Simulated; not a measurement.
An ordered 8-atom cell of Ga2AsN on the zincblende lattice (P-4m2), relaxed with r2SCAN. It is tetragonal, P-4m2 (No. 115); conventional cell a = 3.633 Å, c = 9.878 Å, 16.30 Å³ an atom. Around N lie 4 Ga at 2.03–2.07 Å; around Ga lie 4 N at 2.03 Å; around Ga lie 2 N at 2.07 Å and 2 As at 2.37 Å; around As lie 4 Ga at 2.36–2.37 Å; around Ga lie 4 As at 2.36 Å.

```yaml
crystal:
  lattice:
    - [3.63321, 0.00000, 0.00000]
    - [0.00000, 3.63321, 0.00000]
    - [0.00000, 0.00000, 9.87788]
  atoms:
    - { symbol: N, position: [0.50000, 0.00000, 0.09186] }
    - { symbol: Ga, position: [0.50000, 0.50000, 0.00000] }
    - { symbol: N, position: [0.00000, 0.50000, 0.90814] }
    - { symbol: Ga, position: [0.00000, 0.00000, 0.80753] }
    - { symbol: As, position: [0.50000, 0.00000, 0.65303] }
    - { symbol: Ga, position: [0.50000, 0.50000, 0.50000] }
    - { symbol: As, position: [0.00000, 0.50000, 0.34697] }
    - { symbol: Ga, position: [0.00000, 0.00000, 0.19247] }
```

3 runs of the program on this cell differ in the functional (and in the settings that go with it). Levels are in eV from each run's valence top; v1 is the last filled band, c1 the first empty one.

Run A, mean stress +4.1 GPa (compression positive):

| point | v5 | v3 | v1 | c1 | c2 | c3 |
| --- | --- | --- | --- | --- | --- | --- |
| Γ | -1.42 | -0.97 | 0.00 | 0.00 | 1.74 | 1.91 |
| X | -3.23 | -1.76 | -0.31 | 0.91 | 1.21 | 3.57 |
| M | -4.27 | -3.10 | -3.08 | 1.44 | 1.44 | 2.27 |
| Z | -2.56 | -1.28 | -0.10 | 1.53 | 1.57 | 1.91 |
| R | -2.98 | -2.42 | -0.31 | 1.48 | 1.88 | 2.54 |
| A | -3.94 | -3.47 | -3.36 | 2.27 | 2.27 | 2.53 |

Run B, mean stress 0.0 GPa (compression positive):

| point | v5 | v3 | v1 | c1 | c2 | c3 |
| --- | --- | --- | --- | --- | --- | --- |
| Γ | -1.48 | -1.03 | 0.00 | 0.16 | 2.07 | 2.29 |
| X | -3.34 | -1.84 | -0.33 | 1.24 | 1.58 | 4.02 |
| M | -4.39 | -3.23 | -3.19 | 1.76 | 1.76 | 2.60 |
| Z | -2.57 | -1.33 | -0.10 | 1.83 | 1.85 | 2.29 |
| R | -3.06 | -2.50 | -0.33 | 1.79 | 2.23 | 2.96 |
| A | -4.05 | -3.57 | -3.49 | 2.60 | 2.60 | 2.85 |

Run C, mean stress +0.4 GPa (compression positive):

| point | v5 | v3 | v1 | c1 | c2 | c3 |
| --- | --- | --- | --- | --- | --- | --- |
| Γ | -1.55 | -1.13 | 0.00 | 0.62 | 2.44 | 2.81 |
| X | -3.63 | -2.00 | -0.34 | 1.74 | 2.05 | 4.64 |
| M | -4.70 | -3.40 | -3.38 | 2.10 | 2.10 | 3.04 |
| Z | -2.80 | -1.40 | -0.10 | 2.25 | 2.30 | 2.82 |
| R | -3.20 | -2.74 | -0.34 | 2.31 | 2.72 | 3.49 |
| A | -4.31 | -3.80 | -3.64 | 2.98 | 2.98 | 3.33 |

Task: Match the runs to PBE, r2SCAN, HSE06.

Result: A is PBE, B is r2SCAN, C is HSE06. In order of the gap: PBE 0, r2SCAN 0.16, HSE06 0.62 eV. The stress vanishes for r2SCAN, which relaxed the cell.

The calculation is spin-unpolarised, and the structure need not be a phase that has been made.

The runs are scalar-relativistic, without spin-orbit coupling.

The program warns that its thresholds are loose for a hybrid's stress.

The meshes of the hybrids are coarse, so their gaps aren't converged to the digits shown.

Wall times with 8 atoms in the input: PBE band structure, 20 s; r2SCAN single point, 28 s; r2SCAN relaxation, 46 s; PBE relaxation, 73 s; HSE06 single point, 96 s. They ran on 4 threads of Arm Neoverse V1. Launch command: `dft run input.yaml --threads 4 --pin off --max-ram 6451MiB --backend cpu --events-out ev --progress --plain --runs-dir out`. This isn't a like-for-like benchmark. The hosts were shared, and the program was a development build.
